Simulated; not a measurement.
## BaO in the antiNiAs structure: a workflow

Method: PBE, scalar-relativistic; no spin polarisation; PAW, 420 eV, 10×10×6 k-mesh, Gaussian smearing of 0.05 eV; PAW files: the program's generated set soft_2.

This is a trial structure: the heavier alkaline earths' oxides and chalcogenides take the rock-salt structure.

Starting cell:

```yaml
crystal:
  lattice:
    - [4.07802, 0.00000, 0.00000]
    - [-2.03901, 3.53167, 0.00000]
    - [0.00000, 0.00000, 5.68377]
  atoms:
    - { symbol: Ba, position: [0.33333, 0.66667, 0.25000] }
    - { symbol: Ba, position: [0.66667, 0.33333, 0.75000] }
    - { symbol: O, position: [0.00000, 0.00000, 0.00000] }
    - { symbol: O, position: [0.00000, 0.00000, 0.50000] }
```

The runs in order:

```tsv
run	level	k-mesh	kind	V (Å³/atom)	P (GPa)	E − E(final) (meV/atom)	gap on the mesh (eV)
1	PBE	10×10×6	cell and atoms relaxed	20.91	0.0	0.0	2.52
```

The cell is relaxed to zero pressure at this level.

The final structure (symmetry read at 0.01 Å). Symmetry: P6_3/mmc, No. 194, hexagonal system. The conventional cell has a = 3.813 Å, b = 3.813 Å, c = 6.642 Å, α = 90.00°, β = 90.00°, γ = 120.00°. Ba (site symmetry -6m2) has 6 O at 2.76 Å as nearest neighbours. O (site symmetry -3m) has 6 Ba at 2.76 Å as nearest neighbours. (Shells end 15 % past the nearest neighbour.)

At the final geometry the gap, band path included, is 2.52 eV. The equation of state gives B0 = 67 GPa and B0′ = 4.4. The elastic tensor is positive definite (smallest eigenvalue 19.6 GPa). Against the elements' standard states, run alike and uncorrected, the formation energy is -2.50 eV/atom. The runs in the table took roughly 1.3 core-minutes.

**Why it comes out so.**

Formal charges Ba²⁺, O²⁻ balance and leave closed shells on every ion, so a band insulator is expected, and the gap is 2.52 eV.

Shannon's ionic radii give a check on the bond lengths: Ba²⁺ with 6 neighbours 1.35 Å + O²⁻ 1.40 Å = 2.75 Å against a computed mean of 2.76 Å. Sums and bonds agree within 3 %, so ion sizes set the bond lengths.

Semilocal functionals underestimate band gaps, commonly by a third or more. These numbers lack spin–orbit coupling.

Hardware for the timed run behind this: 2 threads of Arm Neoverse V1. The host was shared with other jobs. The program was a development build.
